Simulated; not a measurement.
CdI2 (3R-MoS2 type), relaxed with r2SCAN+rVV10 in a plane-wave code. It is trigonal, R3m (No. 160); a = 4.127 Å, c = 21.730 Å in the conventional setting, 35.61 Å³ an atom. Cd is surrounded by 6 I at 3.04 Å; I is surrounded by 3 Cd at 3.04 Å.

The axes x, y and z are those of this cell:
```xyz
3
Lattice="2.0634 1.1913 7.2433 -2.0634 1.1913 7.2433 0.0000 -2.3826 7.2433" Properties=species:S:1:pos:R:3 pbc="T T T"
Cd    0.0000    0.0000    0.0004
I     0.0000    0.0000    9.1285
I     0.0000    0.0000    5.3577
```

Unstrained: PBE gives an indirect gap of 1.725 eV, from T to k = (1/8, 1/8, -3/8); the least direct gap is 1.872 eV at Γ. A second conduction valley, at Γ, lies only 4 meV higher, so their order isn't settled. r2SCAN gives an indirect gap of 2.111 eV, from T to L; the least direct gap is 2.385 eV at Γ. Meshes: PBE 8×8×8, r2SCAN 8×8×8. Strains are changes of length per length. After each strain the atoms were relaxed again with r2SCAN+rVV10 within the symmetry that the strain leaves, so tilts or polar shifts that break it weren't tested; points keep the names that they have in the unstrained zone. No spin polarisation. The prototype was imposed, so other structures may be more stable.

(1) Estimate what isotropic +4.0 % on every length does to the gap.

## Answers

(1) r2SCAN: the gap goes from 2.111 to 2.059 eV (-0.052 eV); the edges go from T → L to Γ–S₀ (0.73) → Γ.

Spin-orbit coupling is left out, which matters wherever the heavy atoms make up the band edges.

Coordinates of k points refer to the reciprocal vectors of the primitive cell of the runs.

Wall times with 3 atoms in the input: PBE single point, 24 s; r2SCAN single point (2 runs), 49 to 52 s each. They ran on 2 threads (processor not recorded). The times give a sense of scale, and aren't a controlled comparison. The program was a development build.
